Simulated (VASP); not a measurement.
Crystal: CrN.

```
CELL_PARAMETERS angstrom
2.60648 2.60648 0.00000
-2.60648 2.60648 0.00000
0.00000 0.00000 2.60648
ATOMIC_POSITIONS crystal
Cr 0.00000 0.00000 0.00000
Cr 0.50000 0.50000 0.00000
N 0.50000 0.00000 0.50000
N 0.00000 0.50000 0.50000
```

The cell comes from a database or a generator and needn't be the stable form of this composition.

Base run:

```yaml
Program: VASP 6.6.1
Functional: PBEsol
Potentials_or_basis: VASP PAW PBE potentials, release 64 (Cr_pv, N)
Cutoff: 520 eV
k_mesh: 5 × 5 × 7
Occupations: gaussian, width 0.05 eV
Spin: collinear spin, antiferromagnetic start
Starting_moments: "[3.0, -3.0, 0.0, 0.0] μB"
Hubbard_terms: Cr d U = 2 eV
```

Its results: band gap on the k mesh none (metal or under the smearing width); pressure -9.9 GPa; net moment 0.00 μB per cell; site moments Cr +2.82, -2.82; N +0.00 μB.

Task: The run is repeated on the same cell with these changes: hubbard terms from Cr d U = 2 eV to Cr d U = 4 eV; further incar settings from ALGO = Fast; EDIFF = 1e-06 to ALGO = Fast; EDIFF = 1e-07; NBANDS = 29. What comes out?

Result: Band gap on the k mesh none (metal or under the smearing width); pressure 2.8 GPa; net moment 0.00 μB per cell; site moments Cr +3.21, -3.21; N +0.00 μB.

Caveats: the PAW data sets were made with another functional, which shifts forces and pressure a little.

Time and hardware: of two timed runs behind this (PBEsol+U single point; inputs of 4 atoms), the shorter took 24 s of wall time and the longer 27 s, on one MPI rank of Intel Xeon 6975P-C (Granite Rapids). Launch command: `mpirun -np 1 vasp_std > vasp.out`. The hosts were shared with other jobs, which can slow a run.
